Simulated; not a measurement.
# A Zn vacancy and an O vacancy in spinel ZnGa2O4, 54 atoms, charge 0

Wanted: geometry, formation energy and gap levels of the defect, compared across PBEsol and HSE06.

Program: an electronic-structure code, PAW, plane waves. These are calculated values, not measurements.

## Step 1: The starting cell

54 atoms (16 Ga, 31 O, 7 Zn); a = 8.340 Å, b = 8.340 Å, c = 8.340 Å, α = 90.00°, β = 90.00°, γ = 90.00°. All atoms were shaken off their sites by about 0.02 Å along each axis. Defect site 1: (0.875, 0.375, 0.375). Defect site 2: (0.261, 0.261, 0.261).

Plan of the steps: (2) PBEsol relaxation at the single k point (¼, ¼, ¼), on 8 threads of AMD EPYC 9R45; (3) HSE06 single point at the single k point (¼, ¼, ¼), on 8 threads of AMD EPYC 9R45.

## Step 2: Relaxation of the positions (PBEsol)

The input, in.yaml:

```yaml
crystal:
  lattice:
    - [8.340016, 0.000000, 0.000000]
    - [0.000000, 8.340016, 0.000000]
    - [0.000000, 0.000000, 8.340016]
  atoms:
    - { symbol: Ga, position: [0.497278, 0.998214, 0.003951] }
    - { symbol: Ga, position: [0.754659, 0.252214, 0.000853] }
    - { symbol: Ga, position: [0.751137, 0.992383, 0.247690] }
    - { symbol: Ga, position: [0.002905, 0.496398, 0.000641] }
    - { symbol: Ga, position: [0.246593, 0.747457, 0.996847] }
    - { symbol: Ga, position: [0.000905, 0.003370, 0.502724] }
    - { symbol: Ga, position: [0.500951, 0.499951, 0.499440] }
    - { symbol: Ga, position: [0.248370, 0.251143, 0.497727] }
    - { symbol: Ga, position: [0.253133, 0.502575, 0.248071] }
    - { symbol: Ga, position: [0.497653, 0.249686, 0.247913] }
    - { symbol: Ga, position: [0.752504, 0.749409, 0.502830] }
    - { symbol: Ga, position: [0.247357, 0.000000, 0.749414] }
    - { symbol: Ga, position: [0.753179, 0.498182, 0.750455] }
    - { symbol: Ga, position: [0.999259, 0.748230, 0.250854] }
    - { symbol: Ga, position: [0.997343, 0.248842, 0.751784] }
    - { symbol: Ga, position: [0.499878, 0.750551, 0.751057] }
    - { symbol: O, position: [0.509371, 0.011324, 0.237583] }
    - { symbol: O, position: [0.740257, 0.240586, 0.234755] }
    - { symbol: O, position: [0.510472, 0.237632, 0.009166] }
    - { symbol: O, position: [0.741696, 0.011892, 0.010589] }
    - { symbol: O, position: [0.014535, 0.509564, 0.241813] }
    - { symbol: O, position: [0.234240, 0.739493, 0.238944] }
    - { symbol: O, position: [0.009798, 0.740293, 0.012694] }
    - { symbol: O, position: [0.241296, 0.508714, 0.015453] }
    - { symbol: O, position: [0.008111, 0.009398, 0.737715] }
    - { symbol: O, position: [0.241468, 0.241700, 0.741116] }
    - { symbol: O, position: [0.012346, 0.234856, 0.511429] }
    - { symbol: O, position: [0.239472, 0.011759, 0.509473] }
    - { symbol: O, position: [0.491173, 0.491716, 0.262910] }
    - { symbol: O, position: [0.487954, 0.263398, 0.490806] }
    - { symbol: O, position: [0.261456, 0.490568, 0.491015] }
    - { symbol: O, position: [0.509167, 0.507369, 0.739922] }
    - { symbol: O, position: [0.735736, 0.734524, 0.741013] }
    - { symbol: O, position: [0.510581, 0.737878, 0.513855] }
    - { symbol: O, position: [0.736550, 0.511218, 0.512514] }
    - { symbol: O, position: [0.762825, 0.760442, 0.256264] }
    - { symbol: O, position: [0.992576, 0.990101, 0.262149] }
    - { symbol: O, position: [0.989671, 0.761545, 0.488160] }
    - { symbol: O, position: [0.756734, 0.992606, 0.485882] }
    - { symbol: O, position: [0.763399, 0.263293, 0.763083] }
    - { symbol: O, position: [0.987692, 0.483676, 0.762672] }
    - { symbol: O, position: [0.984669, 0.259970, 0.987982] }
    - { symbol: O, position: [0.759833, 0.493143, 0.989358] }
    - { symbol: O, position: [0.264481, 0.759213, 0.762528] }
    - { symbol: O, position: [0.487925, 0.987749, 0.763910] }
    - { symbol: O, position: [0.486195, 0.762591, 0.989189] }
    - { symbol: O, position: [0.266499, 0.989037, 0.988101] }
    - { symbol: Zn, position: [0.373447, 0.876144, 0.373024] }
    - { symbol: Zn, position: [0.376595, 0.377222, 0.875086] }
    - { symbol: Zn, position: [0.129194, 0.125247, 0.128073] }
    - { symbol: Zn, position: [0.873572, 0.875340, 0.872718] }
    - { symbol: Zn, position: [0.624950, 0.625728, 0.126791] }
    - { symbol: Zn, position: [0.626682, 0.124971, 0.625831] }
    - { symbol: Zn, position: [0.122826, 0.630349, 0.622838] }
  symmetry: { detect: false }
kpoints:
  mp_grid: { grid: [1, 1, 1], shift: [0.25, 0.25, 0.25] }
hamiltonian:
  xc: pbesol
scf:
  occupations: { method: fermi_dirac, width: 0.01 }
relax:
  f_tol: 0.03
  max_steps: 80
  escape_saddle: false
  adjacent_minimum: "off"
output:
  forces: true
  eigenvalues: true
  populations: true
```

On the command line:

```bash
> dft run in.yaml --threads 8 --pin off --max-ram 13300MiB --runs-dir r --events-out ev --progress --plain
```

After this run come: HSE06 on the final geometry.

Q: Predict the outcome of this session. Wanted: for each run, formation energy; host gap; top filled to lowest empty.

The runs gave:

```
             level                  time  formation energy (eV)  host gap (eV)  top filled to lowest empty (eV)
PBEsol, relaxation  18 s (8 CPU threads)                   7.41           2.68                             2.76
             HSE06  69 s (8 CPU threads)                   7.72           4.59                             4.40
```

| quantity | value |
| --- | --- |
| relaxation | 7 recorded steps, 3.15 eV gained |
| largest shift | 0.58 Å (Zn50) |

Relaxation gains 3.15 eV, with shifts up to 0.58 Å (Zn50). The formation energy goes from 7.41 eV (PBEsol) to 7.72 eV (HSE06). The reservoirs are the elements' reference phases; where the defect changes the composition, the value depends on that choice. HSE06 shows no level inside the gap that the count of atoms sharing it marks as tightly localised. The host's edges were read at Γ, so band-like levels at this k point need not coincide with them. Finite-cell errors of some tenths of an eV remain in such numbers.
